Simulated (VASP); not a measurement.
Input of a VASP 6.6.1 run:

The input INCAR:

```
SYSTEM = AlFe
ALGO     = Fast           ! electronic algorithm
DIPOL    = 0.5 0.5 0.500
EDIFF    = 1E-7           ! SCF threshold, eV
EDIFFG   = -0.01          ! ionic threshold
ENCUT    = 520            ! plane-wave cutoff, eV
GGA      = PE             ! functional
IBRION   = 2              ! ionic algorithm
IDIPOL   = 3            
ISIF     = 2              ! what is computed and relaxed
ISMEAR   = 1              ! smearing method
KPAR     = 2            
LASPH    = .True.         ! aspherical terms in the spheres
LCHARG   = .False.        ! write CHGCAR
LDIPOL   = .True.       
LREAL    = .False.        ! projectors in reciprocal space
LWAVE    = .False.        ! write WAVECAR
NELM     = 120            ! most SCF steps
NSW      = 90             ! ionic steps
PREC     = Accurate       ! precision mode
SIGMA    = 0.1            ! smearing width, eV
```

File KPOINTS:

```
k-points
0
Gamma
  13 10 1
  0 0 0
```

File POSCAR:

```
AlFe
1.0
    2.8682400000      0.0000000000      0.0000000000
    0.0000000000      4.0563038900      0.0000000000
    0.0000000000      0.0000000000     11.0844055900
Fe Al
4 4
Direct
    0.0000000000      0.0000000000      0.2255420900
    0.0000000000      0.5000000000      0.4085170700
    0.0000000000      0.0000000000      0.5914920400
    0.0000000000      0.5000000000      0.7744579100
    0.5000000000      0.5000000000      0.2255420900
    0.5000000000      0.0000000000      0.4085170700
    0.5000000000      0.5000000000      0.5914920400
    0.5000000000      0.0000000000      0.7744579100
```

Potentials or basis: VASP PAW PBE potentials, release 64 (Fe, Al).

The run is started by

```sh
$ cat potpaw_PBE.64/Fe/POTCAR potpaw_PBE.64/Al/POTCAR > POTCAR
$ mpirun -np 2 vasp_std > vasp.out
```

Problem. What does it give for the energy gained by relaxing?

Solution. 2.7 meV/atom.

Problem. What does it give for the band gap on the k mesh?

Solution. None (metal or under the smearing width).

The path:
```csv
step,energy change (eV),largest force (eV/Å),pressure (GPa)
1,0.0000,0.2559,-3.36
2,-0.0098,0.1614,-3.40
3,-0.0145,0.1153,-3.41
4,-0.0166,0.0645,-3.41
5,-0.0171,0.0959,-3.40
6,-0.0186,0.0783,-3.46
7,-0.0212,0.0246,-3.64
8,-0.0216,0.0193,-3.72
9,-0.0216,0.0193,-3.73
10,-0.0217,0.0198,-3.69
11,-0.0217,0.0140,-3.70
12,-0.0217,0.0056,-3.66
```

Spin polarisation is off, so any magnetic state and its effect on volume and gap are missing.

The PBE relaxation behind this (8 atoms in its input) took 8.4 min (wall time) on 2 MPI ranks of Intel Xeon Platinum 8488C (Sapphire Rapids). The host was shared with other jobs, which can slow a run.
